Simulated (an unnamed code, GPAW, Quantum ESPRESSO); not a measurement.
# Photoemission of a SiC sheet with a substitutional Pt in every 6 sites, part 5 of 10

Wanted: the XPS lines and the band structure of a SiC sheet with a substitutional Pt in every 6 sites. Spin–orbit coupling is left out of the bands throughout.

unnamed code, Quantum ESPRESSO 7.5 and GPAW 26.7.0; DFT, PBE, plane-wave PAW, default files, scalar-relativistic (the session's first sound run).

So far, gap on the k-mesh (eV): step 2 (the plain sheet) 2.55.

### Step 6. The same cell in Quantum ESPRESSO

This step: DFT, PBE, plane waves, ultrasoft GBRV pseudopotentials, scalar-relativistic (Quantum ESPRESSO 7.5).

The main run's cell is run in Quantum ESPRESSO, with other potentials, to see which digits hang on the program.

Input file scf.in:

```
&control
  calculation = 'scf'
  prefix = 'pes'
  outdir = './tmp'
  pseudo_dir = './pp'
  tprnfor = .true.
  tefield = .true.
  dipfield = .true.
/
&system
  ibrav = 0
  nat = 6
  ntyp = 3
  ecutwfc = 40.0
  ecutrho = 200.0
  occupations = 'smearing'
  nbnd = 28
  smearing = 'fd'
  degauss = 0.0022
  nspin = 2
  starting_magnetization(1) = 0.019
  starting_magnetization(2) = 0.075
  edir = 3
  emaxpos = 0.98
  eopreg = 0.04
  eamp = 0.0
/
&electrons
  conv_thr = 3.6e-08
  mixing_beta = 0.3
  electron_maxstep = 120
  mixing_mode = 'local-TF'
/
ATOMIC_SPECIES
Pt 195.0840 pt_pbe_v1.4.uspp.F.UPF
Si 28.0850 si_pbe_v1.uspp.F.UPF
C 12.0110 c_pbe_v1.2.uspp.F.UPF
CELL_PARAMETERS angstrom
 4.642500000 2.680348625 0.000000000
 -4.642500000 2.680348625 0.000000000
 0.000000000 0.000000000 14.601726066
ATOMIC_POSITIONS crystal
Pt 0.678034732 0.676445165 0.573018790
Si 0.306571444 0.305196359 0.499674465
C 0.340683903 -0.000235023 0.464356171
C 1.001340207 0.339653547 0.464324015
Si 0.676746366 0.991990421 0.464165304
Si 0.992230557 0.675464531 0.463105196
K_POINTS automatic
12 12 1 0 0 0
```

Run with:

```sh
OMP_NUM_THREADS=1 mpirun -n 8 pw.x -nk 8 -in scf.in > scf.out
```

Output:

```text
Program PWSCF v.7.5 starts

     This program is part of the open-source Quantum ESPRESSO suite
     for quantum simulation of materials; please cite
         "P. Giannozzi et al., J. Phys.:Condens. Matter 21 395502 (2009);
         "P. Giannozzi et al., J. Phys.:Condens. Matter 29 465901 (2017);
         "P. Giannozzi et al., J. Chem. Phys. 152 154105 (2020);
          URL
     in publications or presentations arising from this work. More details at

     Parallel version (MPI & OpenMP), running on       8 processor cores
     Number of MPI processes:                 8
     Threads/MPI process:                     1

     MPI processes distributed on     1 nodes
     265642 MiB available memory on the printing compute node when the environment starts

     Current dimensions of program PWSCF are:
     Max number of different atomic species (ntypx) = 10
     Max number of k-points (npk) =  40000
     Max angular momentum in pseudopotentials (lmaxx) =  4
     Presently no symmetry can be used with electric field

     K-points division:     npool     =       8
     Subspace diagonalization in iterative solution of the eigenvalue problem:
     a serial algorithm will be used

     G-vector sticks info
     --------------------
     sticks:   dense  smooth     PW     G-vecs:    dense   smooth      PW
     Sum        1417    1135    349               117269    83853   13945

     Using Slab Decomposition

     bravais-lattice index     =            0
     lattice parameter (alat)  =      10.1302  a.u.
     unit-cell volume          =    2452.3022 (a.u.)^3
     number of atoms/cell      =            6
     number of atomic types    =            3
     number of electrons       =        36.00
     number of Kohn-Sham states=           28
     kinetic-energy cutoff     =      40.0000  Ry
     charge density cutoff     =     200.0000  Ry
     scf convergence threshold =      3.6E-08
     mixing beta               =       0.3000
     number of iterations used =            8  local-TF  mixing
     Exchange-correlation= SLA  PW   PBE  PBE
                           (   1   4   3   4   0   0   0)

     celldm(1)=  10.130250  celldm(2)=   0.000000  celldm(3)=   0.000000
     celldm(4)=   0.000000  celldm(5)=   0.000000  celldm(6)=   0.000000

     crystal axes: (cart. coord. in units of alat)
               a(1) = (   0.866025   0.500000   0.000000 )
               a(2) = (  -0.866025   0.500000   0.000000 )
               a(3) = (   0.000000   0.000000   2.723848 )

     reciprocal axes: (cart. coord. in units 2 pi/alat)
               b(1) = (  0.577350  1.000000 -0.000000 )
               b(2) = ( -0.577350  1.000000  0.000000 )
               b(3) = (  0.000000 -0.000000  0.367128 )

     PseudoPot. # 1 for Pt read from file:
     ./pp/pt_pbe_v1.4.uspp.F.UPF
     Pseudo is Ultrasoft + core correction, Zval = 16.0
     Generated by new atomic code, or converted to UPF format
     Using radial grid of  985 points,  6 beta functions with:
                l(1) =   0
                l(2) =   0
                l(3) =   1
                l(4) =   1
                l(5) =   2
                l(6) =   2
     Q(r) pseudized with  8 coefficients,  rinner =    1.300   1.300   1.300
                                                       1.300   1.300

     PseudoPot. # 2 for Si read from file:
     ./pp/si_pbe_v1.uspp.F.UPF
     Pseudo is Ultrasoft + core correction, Zval =  4.0
     Generated by new atomic code, or converted to UPF format
     Using radial grid of  899 points,  6 beta functions with:
                l(1) =   0
                l(2) =   0
                l(3) =   1
                l(4) =   1
                l(5) =   2
                l(6) =   2
     Q(r) pseudized with  8 coefficients,  rinner =    0.900   0.900   0.900
                                                       0.900   0.900

     PseudoPot. # 3 for C  read from file:
     ./pp/c_pbe_v1.2.uspp.F.UPF
     Pseudo is Ultrasoft + core correction, Zval =  4.0
     Generated by new atomic code, or converted to UPF format
     Using radial grid of  721 points,  4 beta functions with:
                l(1) =   0
                l(2) =   0
                l(3) =   1
                l(4) =   1
     Q(r) pseudized with  8 coefficients,  rinner =    1.100   1.100   1.100

     atomic species   valence    mass     pseudopotential
     Pt               16.00   195.08400     Pt( 1.00)
     Si                4.00    28.08500     Si( 1.00)
     C                 4.00    12.01100     C ( 1.00)

     Starting magnetic structure
     atomic species   magnetization
     Pt              0.019
     Si              0.075
     C               0.000

     No symmetry found

   Cartesian axes

     site n.     atom                  positions (alat units)
         1        Pt     tau(   1) = (   0.0013766   0.6772399   1.5608163  )
         2        Si     tau(   2) = (   0.0011909   0.3058839   1.3610374  )
         3        C      tau(   3) = (   0.2952445   0.1702244   1.2648358  )
         4        C      tau(   4) = (   0.5730375   0.6704969   1.2647482  )
         5        Si     tau(   5) = (  -0.2730094   0.8343684   1.2643159  )
         6        Si     tau(   6) = (   0.2743274   0.8338475   1.2614283  )

     number of k points=    74  Fermi-Dirac smearing, width (Ry)=  0.0022
                       cart. coord. in units 2pi/alat
        k(    1) = (   0.0000000   0.0000000   0.0000000), wk =   0.0069444
        k(    2) = (  -0.0481125   0.0833333   0.0000000), wk =   0.0138889
        k(    3) = (  -0.0962250   0.1666667   0.0000000), wk =   0.0138889
        k(    4) = (  -0.1443376   0.2500000   0.0000000), wk =   0.0138889
        k(    5) = (  -0.1924501   0.3333333   0.0000000), wk =   0.0138889
        k(    6) = (  -0.2405626   0.4166667   0.0000000), wk =   0.0138889
        k(    7) = (   0.2886751  -0.5000000   0.0000000), wk =   0.0069444
        k(    8) = (   0.0481125   0.0833333   0.0000000), wk =   0.0138889
        k(    9) = (  -0.0000000   0.1666667   0.0000000), wk =   0.0138889
        k(   10) = (  -0.0481125   0.2500000   0.0000000), wk =   0.0138889
        k(   11) = (  -0.0962250   0.3333333   0.0000000), wk =   0.0138889
        k(   12) = (  -0.1443376   0.4166667   0.0000000), wk =   0.0138889
        k(   13) = (  -0.1924501   0.5000000   0.0000000), wk =   0.0138889
        k(   14) = (   0.3367877  -0.4166667   0.0000000), wk =   0.0138889
        k(   15) = (   0.2886751  -0.3333333   0.0000000), wk =   0.0138889
[...]
total energy              =    -262.19221590 Ry
     estimated scf accuracy    <       0.00019112 Ry

     total magnetization       =    -0.00 Bohr mag/cell
     absolute magnetization    =     0.00 Bohr mag/cell

     iteration # 11     ecut=    40.00 Ry     beta= 0.30
     Davidson diagonalization with overlap
     ethr =  5.31E-07,  avg # of iterations =  2.6

     negative rho (up, down):  8.564E-02 8.564E-02

[...]

     total energy              =    -262.19228129 Ry
     estimated scf accuracy    <       0.00008911 Ry

     total magnetization       =    -0.00 Bohr mag/cell
     absolute magnetization    =     0.00 Bohr mag/cell

     iteration # 12     ecut=    40.00 Ry     beta= 0.30
     Davidson diagonalization with overlap
     ethr =  2.48E-07,  avg # of iterations =  4.3

     negative rho (up, down):  8.560E-02 8.561E-02

[...]

     total energy              =    -262.19230096 Ry
     estimated scf accuracy    <       0.00003075 Ry

     total magnetization       =    -0.00 Bohr mag/cell
     absolute magnetization    =     0.00 Bohr mag/cell

     iteration # 13     ecut=    40.00 Ry     beta= 0.30
     Davidson diagonalization with overlap
     ethr =  8.54E-08,  avg # of iterations =  2.3

     negative rho (up, down):  8.581E-02 8.582E-02

[...]

     total energy              =    -262.19230821 Ry
     estimated scf accuracy    <       0.00002824 Ry

     total magnetization       =    -0.00 Bohr mag/cell
     absolute magnetization    =     0.00 Bohr mag/cell

     iteration # 14     ecut=    40.00 Ry     beta= 0.30
     Davidson diagonalization with overlap
     ethr =  7.84E-08,  avg # of iterations =  4.5

     negative rho (up, down):  8.588E-02 8.587E-02

     Adding external electric field

     Computed dipole along edir(3) :
        Dipole                0.0732 Ry au,          0.1861 Debye
        Dipole field          0.0004 Ry au,

        Potential amp.       -0.0199 Ry
        Total length         26.4895 bohr

     Adding external electric field

     Computed dipole along edir(3) :
        Dipole                0.0732 Ry au,          0.1861 Debye
        Dipole field          0.0004 Ry au,

        Potential amp.       -0.0199 Ry
        Total length         26.4895 bohr

     total energy              =    -262.19231041 Ry
     estimated scf accuracy    <       0.00000208 Ry

     total magnetization       =    -0.00 Bohr mag/cell
     absolute magnetization    =     0.00 Bohr mag/cell

     iteration # 15     ecut=    40.00 Ry     beta= 0.30
     Davidson diagonalization with overlap
     ethr =  5.77E-09,  avg # of iterations =  2.0

     negative rho (up, down):  8.591E-02 8.591E-02

     Adding external electric field

     Computed dipole along edir(3) :
        Dipole                0.0730 Ry au,          0.1856 Debye
        Dipole field          0.0004 Ry au,

        Potential amp.       -0.0198 Ry
        Total length         26.4895 bohr

     Adding external electric field

     Computed dipole along edir(3) :
        Dipole                0.0730 Ry au,          0.1856 Debye
        Dipole field          0.0004 Ry au,

        Potential amp.       -0.0198 Ry
        Total length         26.4895 bohr

     total energy              =    -262.19231113 Ry
     estimated scf accuracy    <       0.00000072 Ry

     total magnetization       =     0.00 Bohr mag/cell
     absolute magnetization    =     0.00 Bohr mag/cell

     iteration # 16     ecut=    40.00 Ry     beta= 0.30
     Davidson diagonalization with overlap
     ethr =  2.01E-09,  avg # of iterations =  2.0

     negative rho (up, down):  8.593E-02 8.593E-02

     Adding external electric field

     Computed dipole along edir(3) :
        Dipole                0.0728 Ry au,          0.1851 Debye
        Dipole field          0.0004 Ry au,

        Potential amp.       -0.0198 Ry
        Total length         26.4895 bohr

     Adding external electric field

     Computed dipole along edir(3) :
        Dipole                0.0728 Ry au,          0.1851 Debye
        Dipole field          0.0004 Ry au,

        Potential amp.       -0.0198 Ry
        Total length         26.4895 bohr

     total energy              =    -262.19231131 Ry
     estimated scf accuracy    <       0.00000012 Ry

     total magnetization       =     0.00 Bohr mag/cell
     absolute magnetization    =     0.00 Bohr mag/cell

     iteration # 17     ecut=    40.00 Ry     beta= 0.30
     Davidson diagonalization with overlap
     ethr =  3.40E-10,  avg # of iterations =  2.0

     negative rho (up, down):  8.594E-02 8.594E-02

     Adding external electric field

     Computed dipole along edir(3) :
        Dipole                0.0729 Ry au,          0.1854 Debye
        Dipole field          0.0004 Ry au,

        Potential amp.       -0.0198 Ry
        Total length         26.4895 bohr

     Adding external electric field

     Computed dipole along edir(3) :
        Dipole                0.0729 Ry au,          0.1854 Debye
        Dipole field          0.0004 Ry au,

        Potential amp.       -0.0198 Ry
        Total length         26.4895 bohr

     Magnetic moment per site  (integrated on atomic sphere of radius R)
     atom   1 (R=0.174)  charge= 12.3080  magn=  0.0000
     atom   2 (R=0.139)  charge=  0.7865  magn= -0.0000
     atom   3 (R=0.139)  charge=  2.6421  magn=  0.0000
     atom   4 (R=0.139)  charge=  2.6423  magn=  0.0000
     atom   5 (R=0.139)  charge=  0.7792  magn= -0.0000
     atom   6 (R=0.139)  charge=  0.7784  magn= -0.0000

     End of self-consistent calculation

     Number of k-points >= 100: set verbosity='high' to print the bands.

     the Fermi energy is    -0.7443 ev

!    total energy              =    -262.19231135 Ry
     estimated scf accuracy    <       0.00000001 Ry
     smearing contrib. (-TS)   =      -0.00012200 Ry
     internal energy E=F+TS    =    -262.19218935 Ry

     The total energy is F=E-TS. E is the sum of the following terms:
     one-electron contribution =    -618.56979069 Ry
     hartree contribution      =     313.98631690 Ry
     xc contribution           =     -76.90751975 Ry
     ewald contribution        =     119.29877693 Ry
     electric field correction =       0.00002726 Ry

     total magnetization       =     0.00 Bohr mag/cell
     absolute magnetization    =     0.00 Bohr mag/cell

     convergence has been achieved in  17 iterations

     negative rho (up, down):  8.594E-02 8.594E-02

     Forces acting on atoms (cartesian axes, Ry/au):

     atom    1 type  1   force =     0.00030969   -0.00054014    0.00040423
     atom    2 type  2   force =    -0.00010277    0.00123130    0.00006169
     atom    3 type  3   force =     0.00061169    0.00013708    0.00027356
     atom    4 type  3   force =    -0.00111496    0.00001462    0.00024489
     atom    5 type  2   force =    -0.00022876   -0.00040966   -0.00068818
     atom    6 type  2   force =     0.00052511   -0.00043320   -0.00029619

     Total force =     0.002258     Total SCF correction =     0.000219

     XML data file, charge density, pseudopotentials, collected wavefunctions

     Called by init_run:

     Called by electrons:

     Called by c_bands:

     Called by *egterg:

     Called by h_psi:

     General routines

     Parallel routines

=------------------------------------------------------------------------------=
   JOB DONE.
=------------------------------------------------------------------------------=
```

Numbers from this step:

```
free energy       : -3567.3081 eV
Fermi energy      : -0.7443 eV
gap on the k-mesh : 0.1116 eV
```

### Step 7. Quantum ESPRESSO: planar potential

pp.x writes the bare plus Hartree potential and average.x takes its planar mean, whose flat part in the vacuum is the vacuum level.

Input file pp.in:

```
&inputpp
  prefix = 'pes'
  outdir = './tmp'
  filplot = 'v.dat'
  plot_num = 11
/
```

Input file average.in:

```
1
v.dat
1.0
400
3
3.779
```

Run with:

```sh
OMP_NUM_THREADS=1 pp.x -in pp.in > pp.out
OMP_NUM_THREADS=1 average.x < average.in > average.out
```

Output:

```text
[banner, memory and clock lines left out]
Program POST-PROC v.7.5 starts

          URL

     ./tmp/pes.save/

     IMPORTANT: XC functional enforced from input :
     Exchange-correlation= PBE
                           (   1   4   3   4   0   0   0)
     Any further DFT definition will be discarded
     Please, verify this is what you really want

     G-vector sticks info

     negative rho (up, down):  8.594E-02 8.594E-02

     Adding external electric field

     Computed dipole along edir(3) :
        Dipole                0.0729 Ry au,          0.1854 Debye
        Dipole field          0.0004 Ry au,

        Potential amp.       -0.0198 Ry
        Total length         26.4895 bohr

     Adding external electric field

     Computed dipole along edir(3) :
        Dipole                0.0729 Ry au,          0.1854 Debye
        Dipole field          0.0004 Ry au,

        Potential amp.       -0.0198 Ry
        Total length         26.4895 bohr

     Calling punch_plot, plot_num =  11

     Adding external electric field

     Computed dipole along edir(3) :
        Dipole                0.0729 Ry au,          0.1854 Debye
        Dipole field          0.0004 Ry au,

        Potential amp.       -0.0198 Ry
        Total length         26.4895 bohr

     Writing data to file  v.dat
     Message from routine chdens:
     namelist plot not found or invalid, exiting
```

This step gave:

* ionisation potential, upper face: 4.162 eV
* upper vacuum level less the lowest empty level (Kohn–Sham affinity): 4.050 eV
* ionisation potential, lower face: 4.443 eV

From the valence-band maximum. Table of planar mean, electrostatic potential by z:

```
z (Å)  planar mean, electrostatic potential (eV)
  0.0                                       4.30
  0.5                                       4.44
  1.0                                       4.44
  1.5                                       4.44
  2.0                                       4.44
  2.5                                       4.44
  3.0                                       4.44
  3.5                                       4.44
  4.0                                       4.42
  4.5                                       4.36
  5.0                                       4.10
  5.5                                       3.07
  6.0                                     -0.963
  6.5                                      -12.3
  7.0                                      -16.3
  7.5                                      -7.59
  8.0                                      -5.56
  8.5                                      -4.62
  9.0                                    -0.0902
  9.5                                       3.03
 10.0                                       3.83
 10.5                                       4.06
 11.0                                       4.13
 11.5                                       4.15
 12.0                                       4.16
 12.5                                       4.16
 13.0                                       4.16
 13.5                                       4.16
 14.0                                       4.16
 14.5                                       4.25
```

(Part 5 of 10 ends here.)

[Logs are printed without paths, hosts, clocks, repeated set-up lines and the standing remarks that a program may print on its own settings, such as how far it seeks lower states.]

[Hosts, paths, dates, database ids (printed as entryN), source tags and the programs' standing remarks are cut or masked in the printed files.]

[Maps of the electrostatic potential energy from the unnamed code leave out the sawtooth potential of an applied field or a dipole correction, so their vacuum need not be flat; work functions include it.]
